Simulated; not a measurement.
All numbers below come from DFT PBE, scalar-relativistic, plane waves, PAW. All cells share a 420 eV cutoff and Γ-centred k meshes spaced at most about 0.3 Å⁻¹ (2π included). No spin polarisation in the final relaxations.

These are static total energies at zero pressure.

Two forms of Hf₃TiO₈ were relaxed alike.

A.

```
Hf Ti O
1.0
     5.03834    0.00000    0.00000
     0.00000    5.03834    0.00000
     0.00000    0.00000    5.03834
Hf Ti O
3 1 8
Direct
  0.50000 0.00000 0.00000
  0.00000 0.00000 0.50000
  0.00000 0.50000 0.00000
  0.50000 0.50000 0.50000
  0.74625 0.25375 0.25375
  0.25375 0.25375 0.74625
  0.74625 0.74625 0.74625
  0.25375 0.74625 0.25375
  0.25375 0.74625 0.74625
  0.74625 0.74625 0.25375
  0.25375 0.25375 0.25375
  0.74625 0.25375 0.74625
```

B.

```
Hf Ti O
1.0
     3.56276    0.00000    0.00000
     0.00000    3.56276    0.00000
     0.00000    0.00000   10.07634
Hf Ti O
3 1 8
Direct
  0.50000 0.50000 0.24571
  0.00000 0.00000 0.50000
  0.50000 0.50000 0.75429
  0.00000 0.00000 0.00000
  0.50000 0.00000 0.11935
  0.00000 0.50000 0.37301
  0.50000 0.00000 0.62699
  0.00000 0.50000 0.88065
  0.50000 0.00000 0.37301
  0.00000 0.50000 0.62699
  0.50000 0.00000 0.88065
  0.00000 0.50000 0.11935
```

Question: Which placement of the atoms is lower in energy, and by how much?

Answer: They are level within the accuracy (2 meV/atom apart, with B the lower in these runs). The two share one framework of sites and differ in which element sits where. A has Hf and Ti ordered on fluorite sites, space group Pm-3m (No. 221), 10.7 Å³/atom and a gap of 1.55 eV on its mesh; B has Hf and Ti ordered on fluorite sites, space group P4/mmm (No. 123), 10.7 Å³/atom and a gap of 1.40 eV. Counting O atoms around Hf and Ti (those within 1.25 times the shortest such distance or 1.15 times the sum of covalent radii), A and B both have Hf 8, Ti 8. In A, around Hf lie 8 O at 2.19 Å, 4 Ti at 3.56 Å and 8 Hf at 3.56 Å; Ti has 8 O at 2.15 Å and 12 Hf at 3.56 Å; around O lie 1 Ti at 2.15 Å, 3 Hf at 2.19 Å and 6 O at 2.48–2.56 Å. In B, Hf on a site of symmetry 4mm has 8 O at 2.19–2.20 Å and 4 Ti at 3.53 Å; around Ti lie 8 O at 2.15 Å and 8 Hf at 3.53 Å; O on its first site has 2 Ti at 2.15 Å, 2 Hf at 2.19 Å and 6 O at 2.41–2.56 Å; 2 more sites not described. Both come from invented guesses.

These runs have no spin–orbit coupling, which can matter for Hf. Kohn–Sham gaps at this level usually fall short of measured ones. Cells relaxed within their symmetry can be saddle points.

Of two of the runs behind this (PBE cell relaxation; inputs of 12 atoms), the shorter needed 61 s of wall time and the longer 1.8 min, on one thread of Intel Xeon at 2.7 GHz. Launch command: `dft run input.yaml --threads 1 --pin off --max-ram 2560MiB --backend cpu --events-out ev --progress --plain --runs-dir out`. The hosts were shared, so the times are rough. The program was a development build.
